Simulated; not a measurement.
## Two states of SrMnF4

```yaml
crystal:
  lattice:
    - [4.19168, 0.01281, 0.03172]
    - [2.07292, -7.49727, -0.03562]
    - [-0.04512, -0.04092, -5.98123]
  atoms:
    - { symbol: Sr, position: [0.86890, 0.31848, 0.55356] }
    - { symbol: Sr, position: [0.15852, 0.69460, 0.02744] }
    - { symbol: Mn, position: [0.43655, 0.17327, 0.99642] }
    - { symbol: Mn, position: [0.59378, 0.82742, 0.51365] }
    - { symbol: F, position: [0.32288, 0.32084, 0.28022] }
    - { symbol: F, position: [0.65501, 0.67649, 0.78267] }
    - { symbol: F, position: [0.29002, 0.40573, 0.80522] }
    - { symbol: F, position: [0.69560, 0.60251, 0.28346] }
    - { symbol: F, position: [0.46030, 0.08157, 0.64987] }
    - { symbol: F, position: [0.55187, 0.90958, 0.16213] }
    - { symbol: F, position: [0.92184, 0.16123, 0.98094] }
    - { symbol: F, position: [0.09322, 0.84073, 0.46823] }
```

Method: PBE, with U = 2.6 eV and J = 0.96 eV on Mn d (all-electron-ortho-atomic projectors); PAW, plane waves to 420 eV, 5×3×3 Γ-centred mesh, fermi-dirac occupations (width 0.1 eV), atoms fixed.

State A: Mn3 up, Mn4 up (collinear spin). State B: Mn3 down, Mn4 up (collinear spin).

Q: Which state is lower, and how do they differ?

A: State B is lower by 1.4 meV an atom at zero smearing.

```json
{"state": "A", "free energy (meV/atom)": "1.4", "largest moment in a small sphere (μB)": "4.09", "net moment (μB/cell)": "10.00", "gap on mesh (eV)": "2.05", "pressure (GPa)": "-0.6", "largest force (eV/Å)": "1.59"}
{"state": "B", "free energy (meV/atom)": "0.0", "largest moment in a small sphere (μB)": "4.09", "net moment (μB/cell)": "0.00", "gap on mesh (eV)": "2.33", "pressure (GPa)": "-0.7", "largest force (eV/Å)": "1.62"}
```

Origin: a cell with some sites substituted, so it need not be a known compound. Caveats: an odd or shifted mesh can miss the band edges, so this level's true gap may be smaller; atoms or cell far from equilibrium.

Run times: two timed runs behind this (inputs of 12 atoms) took 34 s of wall time each, on 2 threads (processor not recorded). The program was a development build.
